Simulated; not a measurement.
Relaxing Na3N in the D03 type

First guess:

```xyz
4
Lattice="0.0000 3.5628 3.5628 3.5628 0.0000 3.5628 3.5628 3.5628 0.0000" Properties=species:S:1:pos:R:3 pbc="T T T"
N     0.0000    0.0000    0.0000
Na    3.5628    3.5628    3.5628
Na    1.7814    1.7814    1.7814
Na    5.3443    5.3443    5.3443
```

Level of theory: DFT, PBE, PAW with the program's default frozen-core files, scalar-relativistic.

Cell and atoms relax within the symmetry of the start on a 9×9×9 k mesh with 0.03 eV Fermi–Dirac smearing.

The start is built from a prototype, known or not as a phase of this compound; the cutoff is 420 eV.

Question: What is the pressure of the first guess?

Answer: -5.21 GPa.

Question: What does it relax to?

Answer: a = 6.285 Å, b = 6.285 Å, c = 6.285 Å, α = 90.00°, β = 90.00°, γ = 90.00° (conventional cell), 15.52 Å³ per atom:
```xyz
4
Lattice="0.0000 3.1424 3.1424 3.1424 0.0000 3.1424 3.1424 3.1424 0.0000" Properties=species:S:1:pos:R:3 pbc="T T T"
N     0.0000    0.0000    0.0000
Na    3.1424    3.1424    3.1424
Na    1.5712    1.5712    1.5712
Na    4.7136    4.7136    4.7136
```

Question: How much energy does the relaxation release?

Answer: 158 meV/atom.

The run behind this (4 atoms in its input) needed 17 s of wall time on one thread (processor not recorded). The program was a development build.
